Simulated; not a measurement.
Here is a calculation.

input.yaml

```yaml
crystal:
  lattice:
    - [1.74308349, -3.86927258, 0.0]
    - [1.74308349, 3.86927258, 0.0]
    - [0.0, 0.0, 5.43445104]
  atoms:
    - { symbol: Zr, position: [0.62181199, 0.37818801, 0.75] }
    - { symbol: Zr, position: [0.37818801, 0.62181199, 0.25] }
    - { symbol: O, position: [0.0, 0.0, 0.0] }
    - { symbol: O, position: [0.0, 0.0, 0.5] }
    - { symbol: O, position: [0.306862, 0.693138, 0.75] }
    - { symbol: O, position: [0.693138, 0.306862, 0.25] }
kpoints:
  mp_grid: { grid: [8, 8, 5] }
scf:
  occupations: { method: fermi_dirac, width: 0.05 }
hamiltonian:
  xc: pbe
  pseudopotentials: { kind: all_electron, lapw: { basis_error: 0.001 } }
output:
  forces: true
  stress: true
  eigenvalues: true
  populations: true
```

Potentials or basis: all-electron LAPW, scalar-relativistic.

Command:

```console
$ dft run input.yaml --threads 4 --pin off --max-ram 12288MiB --backend cpu --events-out ev --progress --plain --runs-dir out
```

Question: Estimate the band gap on the k mesh.

Answer: 0.81 eV, direct.

Question: Predict the Loewdin charges.

Answer: Zr +1.51; O -0.71, -0.69 e.

Forces in eV/Å, atoms in the order of the input:
```
Zr   0.000  0.904  0.000
Zr   0.000 -0.904  0.000
O    0.000  0.000  0.000
O    0.000  0.000  0.000
O    0.000  0.975  0.000
O    0.000 -0.975  0.000
```

Caveat: an odd mesh through Γ misses points on the zone boundary, where band edges often lie.

A run of the PBE single point behind this (6 atoms in its input) took 24 s on 4 threads of Arm Neoverse V1, with a peak memory of 0.77 GiB. The host was shared, so the time is rough. The program was a development build.
